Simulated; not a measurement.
Relaxation: SrAlGaH

The command:

```bash
dft run input.yaml --threads 2 --pin off --max-ram 2560MiB --backend cpu --events-out ev --progress --plain --runs-dir out
```

The input file (plane waves):

```yaml
crystal:
  lattice:
    - [4.197627, 0.0, 0.0]
    - [-2.098813, 3.635255, 0.0]
    - [0.0, 0.0, 4.886817]
  atoms:
    - { symbol: H, position: [0.6667, 0.3333, 0.925] }
    - { symbol: Al, position: [0.3333, 0.6667, 0.4337] }
    - { symbol: Ga, position: [0.6667, 0.3333, 0.5568] }
    - { symbol: Sr, position: [0.0, 0.0, 0.0] }
  symmetry: { tolerance: 0.0003 }
kpoints:
  mp_grid: { grid: [8, 8, 6], shift: [0, 0, 0] }
magnetization:
  spin_polarized: false
scf:
  occupations: { method: fermi_dirac }
  lower_state_search: "off"
hamiltonian:
  pseudopotentials: { kind: paw }
  xc: pbesol
basis:
  ecutwfc: 420
  fft_grid_basis: typed
relax:
  max_steps: 60
  cell: { p_target: 0.0 }
output:
  forces: true
  stress: true
  eigenvalues: true
  bader: true
  populations: true
  elf: true
  write_potential: true
  volumetric_format: npy
  dos:
    e_range: [-12, 8]
    de: 0.05
    projected: { site_lists: { Al: [Al], Ga: [Ga], H: [H], Sr: [Sr] } }
  write_density: true
checkpoint:
  read: saved_state
```

Origin of the cell: a known structure type with other elements, at an estimated volume, so it need not be a known compound.

The smearing width isn't typed, so it takes its default of 0.1 eV.

The saved state is a converged single point of the same cell.

Steps («new basis» is an SCF on plane waves selected anew at the same cell):

| step | ΔF (meV/atom) | max force component (eV/Å) | P (GPa) | volume (Å³) | SCF iterations | step was |
| --- | --- | --- | --- | --- | --- | --- |
| 1 | 0.0 | 0.504 | 3.39 | 74.57 | 6 | accepted |
| 2 | -37.6 | 0.430 | -0.66 | 80.32 | 8 | accepted |
| 3 | -66.7 | 0.112 | -1.98 | 80.30 | 7 | accepted |
| 4 | -83.8 | 0.061 | -1.09 | 77.26 | 6 | accepted |
| 5 | -86.7 | 0.081 | 0.22 | 74.46 | 6 | accepted |
| 6 | -87.0 | 0.023 | 0.02 | 74.74 | 6 | accepted |
| 7 | -87.0 | 0.005 | 0.00 | 74.78 | 5 | accepted |
| 8 | -87.6 | 0.007 | 0.03 | 74.78 | 7 | new basis |
| 9 | -87.6 | 0.001 | 0.00 | 74.79 | 5 | accepted |
| 10 | -87.6 | 0.001 | 0.00 | 74.79 | 6 | new basis |

Step 1, with forces in eV/Å:

```xyz
4
Lattice="4.198 0.000 0.000 -2.099 3.635 0.000 0.000 0.000 4.887" Properties=species:S:1:pos:R:3:forces:R:3 pbc="T T T" step=1
H     2.099    1.212    4.520    0.000    0.000   -0.273
Al    0.000    2.424    2.119    0.000    0.000    0.504
Ga    2.099    1.212    2.721    0.000    0.000   -0.085
Sr    0.000    0.000    0.000    0.000    0.000   -0.145
```

Step 2, with forces in eV/Å:

```xyz
4
Lattice="4.367 0.000 0.000 -2.183 3.782 0.000 0.000 0.000 4.863" Properties=species:S:1:pos:R:3:forces:R:3 pbc="T T T" step=2
H     2.183    1.261    4.441    0.000    0.000   -0.084
Al    0.000    2.521    2.307    0.000    0.000   -0.082
Ga    2.183    1.261    2.677    0.000    0.000   -0.264
Sr    0.000    0.000   -0.109    0.000    0.000    0.430
```

Step 3, with forces in eV/Å:

```xyz
4
Lattice="4.455 0.000 0.000 -2.227 3.858 0.000 0.000 0.000 4.672" Properties=species:S:1:pos:R:3:forces:R:3 pbc="T T T" step=3
H     2.227    1.286    4.236    0.000    0.000   -0.112
Al    0.000    2.572    2.224    0.000    0.000    0.061
Ga    2.227    1.286    2.485    0.000    0.000   -0.060
Sr    0.000    0.000    0.005    0.000    0.000    0.111
```

Step 4, with forces in eV/Å:

```xyz
4
Lattice="4.489 0.000 0.000 -2.244 3.887 0.000 0.000 0.000 4.428" Properties=species:S:1:pos:R:3:forces:R:3 pbc="T T T" step=4
H     2.244    1.296    4.011    0.000    0.000    0.052
Al    0.000    2.592    2.145    0.000    0.000    0.011
Ga    2.244    1.296    2.298    0.000    0.000   -0.060
Sr    0.000    0.000    0.026    0.000    0.000   -0.002
```

Step 5, with forces in eV/Å:

```xyz
4
Lattice="4.486 0.000 0.000 -2.243 3.885 0.000 0.000 0.000 4.272" Properties=species:S:1:pos:R:3:forces:R:3 pbc="T T T" step=5
H     2.243    1.295    3.901    0.000    0.000    0.081
Al    0.000    2.590    2.077    0.000    0.000   -0.012
Ga    2.243    1.295    2.190    0.000    0.000   -0.018
Sr    0.000    0.000    0.015    0.000    0.000   -0.051
```

Step 6, with forces in eV/Å:

```xyz
4
Lattice="4.479 0.000 0.000 -2.240 3.879 0.000 0.000 0.000 4.302" Properties=species:S:1:pos:R:3:forces:R:3 pbc="T T T" step=6
H     2.240    1.293    3.943    0.000    0.000   -0.023
Al    0.000    2.586    2.083    0.000    0.000   -0.009
Ga    2.240    1.293    2.214    0.000    0.000    0.016
Sr    0.000    0.000    0.001    0.000    0.000    0.015
```

Step 10, with forces in eV/Å:

```xyz
4
Lattice="4.486 0.000 0.000 -2.243 3.885 0.000 0.000 0.000 4.292" Properties=species:S:1:pos:R:3:forces:R:3 pbc="T T T" step=10
H     2.243    1.295    3.933    0.000    0.000    0.000
Al    0.000    2.590    2.076    0.000    0.000    0.000
Ga    2.243    1.295    2.209    0.000    0.000    0.001
Sr    0.000    0.000    0.003    0.000    0.000    0.000
```

```yaml
Free_energy_lowered_by: 87.6 meV/atom
Volume_change: 0.30 %
Final_pressure: 0.00 GPa
Relaxation_steps_listed: 10
Formation_energy_elements_under_the_same_functional_gases_as_molecules_uncorrected: -0.312 eV/atom
```

Caveats: no moments, though an odd count or open d shells may carry them; the relaxation held the start's symmetry, so the end may be a saddle point.

The run took 86 s on 2 threads of Arm Neoverse V1, with other jobs on the host, peak memory 0.42 GiB, from a saved density.
